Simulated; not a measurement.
## Calculated with an electronic-structure code: YSn3, relaxation

Launch command:

```bash
dft run input.yaml --threads 2 --pin off --max-ram 3584MiB --backend cpu --events-out ev --progress --plain --runs-dir out
```

Input:

```yaml
crystal:
  lattice:
    - [4.62502089, -0.04834593, 0.00654086]
    - [-0.04834593, 4.65722707, 0.05083051]
    - [0.00654086, 0.05083051, 4.72922173]
  atoms:
    - { symbol: "Y", position: [0.942762, 0.91615, 0.990584] }
    - { symbol: Sn, position: [0.983716, 0.489619, 0.403781] }
    - { symbol: Sn, position: [0.410323, 0.911781, 0.492487] }
    - { symbol: Sn, position: [0.498528, 0.575208, 0.036359] }
kpoints:
  mp_grid: { grid: [4, 4, 4], shift: [0.0, 0.0, 0.5] }
magnetization:
  spin_polarized: false
scf:
  occupations: { method: fermi_dirac }
  lower_state_search: "off"
hamiltonian:
  pseudopotentials: { kind: paw }
  xc: r2scan
basis:
  ecutwfc: 500
  fft_grid_basis: typed
relax:
  max_steps: 40
  cell: { p_target: 0.0 }
  f_tol: 0.03
output:
  forces: true
  stress: true
  eigenvalues: true
  bader: true
  populations: true
  elf: true
  write_potential: true
  volumetric_format: npy
  dos:
    e_range: [-12, 8]
    de: 0.05
    projected: { site_lists: { Sn: [Sn], "Y": ["Y"] } }
checkpoint:
  read: saved_state
```

Origin of the cell: a known structure type with other elements, at an estimated volume, so it need not be a known compound.

The smearing width isn't typed, so it takes its default of 0.1 eV.

The saved state is a converged single point of the same cell.

Steps («new basis» is an SCF on plane waves selected anew at the same cell):

```csv
step,ΔF (meV/atom),max force component (eV/Å),P (GPa),volume (Å³),SCF iterations,step was
1,0.0,4.570,14.90,101.84,5,accepted
2,-500.0,1.533,2.54,106.52,8,accepted
3,-621.6,0.762,0.84,104.27,9,accepted
4,-664.8,0.112,0.34,103.31,9,accepted
5,-667.0,0.006,-0.15,104.07,7,accepted
6,-667.0,0.001,0.00,103.82,6,accepted
7,-667.1,0.001,-0.01,103.82,5,new basis
```

Step 1, with forces in eV/Å:

```xyz
4
Lattice="4.625 -0.048 0.007 -0.048 4.657 0.051 0.007 0.051 4.729" Properties=species:S:1:pos:R:3:forces:R:3 pbc="T T T" step=1
Y     4.322    4.271    4.737    1.950    4.570   -2.153
Sn    4.529    2.253    1.941   -0.125   -2.849    2.558
Sn    1.857    4.252    2.378    0.991    2.357    1.000
Sn    2.278    2.657    0.204   -2.817   -4.077   -1.405
```

Step 2, with forces in eV/Å:

```xyz
4
Lattice="4.715 -0.024 0.016 -0.024 4.722 0.032 0.016 0.031 4.784" Properties=species:S:1:pos:R:3:forces:R:3 pbc="T T T" step=2
Y     4.488    4.508    4.699   -0.006    1.258   -0.465
Sn    4.629    2.191    2.072   -0.266   -0.553    1.011
Sn    1.966    4.406    2.421    0.715    0.827    0.035
Sn    2.248    2.548    0.145   -0.444   -1.533   -0.581
```

Step 3, with forces in eV/Å:

```xyz
4
Lattice="4.689 -0.030 0.014 -0.030 4.696 0.002 0.014 0.002 4.736" Properties=species:S:1:pos:R:3:forces:R:3 pbc="T T T" step=3
Y     4.437    4.524    4.608    0.016    0.477   -0.079
Sn    4.572    2.158    2.151   -0.158   -0.039    0.539
Sn    2.028    4.455    2.342    0.415    0.324   -0.098
Sn    2.195    2.365    0.054   -0.272   -0.762   -0.362
```

Step 4, with forces in eV/Å:

```xyz
4
Lattice="4.669 -0.004 0.017 -0.004 4.704 -0.022 0.017 -0.022 4.704" Properties=species:S:1:pos:R:3:forces:R:3 pbc="T T T" step=4
Y     4.455    4.560    4.613    0.074    0.072   -0.031
Sn    4.530    2.219    2.247   -0.054   -0.045    0.082
Sn    2.134    4.524    2.265    0.012    0.085   -0.044
Sn    2.140    2.249   -0.093   -0.032   -0.112   -0.007
```

Step 5, with forces in eV/Å:

```xyz
4
Lattice="4.708 0.002 -0.001 0.002 4.713 -0.004 -0.001 -0.004 4.690" Properties=species:S:1:pos:R:3:forces:R:3 pbc="T T T" step=5
Y     4.514    4.587    4.595    0.002   -0.001    0.000
Sn    4.517    2.231    2.251   -0.001   -0.003    0.004
Sn    2.160    4.581    2.252    0.005    0.006   -0.006
Sn    2.162    2.232   -0.093   -0.005   -0.002    0.002
```

Step 7, with forces in eV/Å:

```xyz
4
Lattice="4.705 0.001 0.000 0.001 4.708 0.000 0.000 0.000 4.687" Properties=species:S:1:pos:R:3:forces:R:3 pbc="T T T" step=7
Y     4.511    4.582    4.597    0.001   -0.001    0.000
Sn    4.512    2.228    2.253   -0.001    0.000    0.001
Sn    2.159    4.581    2.253   -0.001    0.001    0.000
Sn    2.159    2.228   -0.090    0.001    0.000   -0.001
```

```yaml
Free_energy_lowered_by: 667.1 meV/atom
Volume_change: 1.94 %
Final_pressure: -0.01 GPa
Relaxation_steps_listed: 7
```

Caveats: no moments, though an odd count or open d shells may carry them; the k mesh is coarse if the cell is a metal.

Time: 120 s on 2 threads of Arm Neoverse V2, on a shared host, peak memory 0.56 GiB, from a saved density.
